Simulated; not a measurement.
# Trial structures of Hf5Te: starts and ends

Theory: DFT PBE, scalar-relativistic, plane waves, PAW. All cells share a 420 eV cutoff and Γ-centred k meshes spaced at most about 0.3 Å⁻¹ (about 0.25 or finer for metals, 2π included). No spin polarisation in the final relaxations.

Each guess was relaxed in cell and atoms at zero pressure, within the symmetry of its start. Temperature and zero-point effects are left out. Coordination counts Hf atoms around Te (those within 1.25 times the shortest such distance or 1.15 times the sum of covalent radii; a plus sign parts nearer from farther groups).

| guess | made from | start group | V start (Å³/atom) | end group | V end (Å³/atom) | coordination at the end | gap on mesh (eV) | E over the lowest end (meV/atom) |
| --- | --- | --- | --- | --- | --- | --- | --- | --- |
| 1 | random cell | R-3m | 25.3 | R-3m | 23.0 | Te 6+6 | 0 | 0 |
| 2 | CaZn5 type | P6/mmm | 23.2 | P6/mmm (CaCu5) | 25.3 | Te 6+12 | 0 | 572 |
| 3 | random cell | P4/mmm | 27.3 | ? | ? | ? | ? | ? |
| 4 | HoCu5 type | F-43m | 21.6 | F-43m | 23.6 | Te 16 | 0 | 324 |

Guess 3 as it starts:

```
Hf Te
1.0
     5.16191    0.00000    0.00000
     0.00000    5.16191    0.00000
     0.00000    0.00000    6.15027
Hf Te
5 1
Cartesian
  3.6934 3.6934 3.0751
  1.4686 1.4686 3.0751
  1.4686 3.6934 3.0751
  3.6934 1.4686 3.0751
  2.5810 2.5810 0.0000
  0.0000 0.0000 0.0000
```

Q: Fill in the missing row: what does this guess relax into, and where does it rank?

A: It ends in space group P4/mmm (No. 123), with a = 6.821 Å, c = 3.376 Å, 26.2 Å³/atom and no gap. It lies 0.43 eV/atom over the lowest end, above guess 4 and below guess 2. Counting Hf atoms around Te, this end has Te 8 and the lowest (guess 1) has Te 6+6.

```
Hf Te
1.0
     6.82067    0.00000    0.00000
     0.00000    6.82067    0.00000
     0.00000    0.00000    3.37603
Hf Te
5 1
Direct
  0.74608 0.74608 0.50000
  0.25392 0.25392 0.50000
  0.25392 0.74608 0.50000
  0.74608 0.25392 0.50000
  0.50000 0.50000 0.00000
  0.00000 0.00000 0.00000
```

Energies over the elements count from the elements' standard structures at the same level, with no fitted energy shifts.

Q: Is the lowest end bound against the elements?

A: Too close to call: its formation energy is +0.01 eV/atom. The formation energy is too near zero to say whether this cell lies below the elements.

These runs have no spin–orbit coupling, which can matter for Hf and Te. A magnetic state wasn't ruled out in cells without spin, among them R-3m, F-43m, P6/mmm. The reference form of Te is held partly by dispersion forces, which this level lacks. Cells relaxed within their symmetry can be saddle points. A lower structure may well exist outside this small set. Some types were kept out of the candidates beforehand, so the set may lack a known form.

Time and hardware: 4 of the runs behind this (PBE cell relaxation; inputs of 6 atoms) took 3 to 12 min of wall time each, on one thread of Intel Xeon at 2.7 GHz. Launch command: `dft run input.yaml --threads 1 --pin off --max-ram 2560MiB --backend cpu --events-out ev --progress --plain --runs-dir out`. The hosts were shared, so the times are rough. The program was a development build.
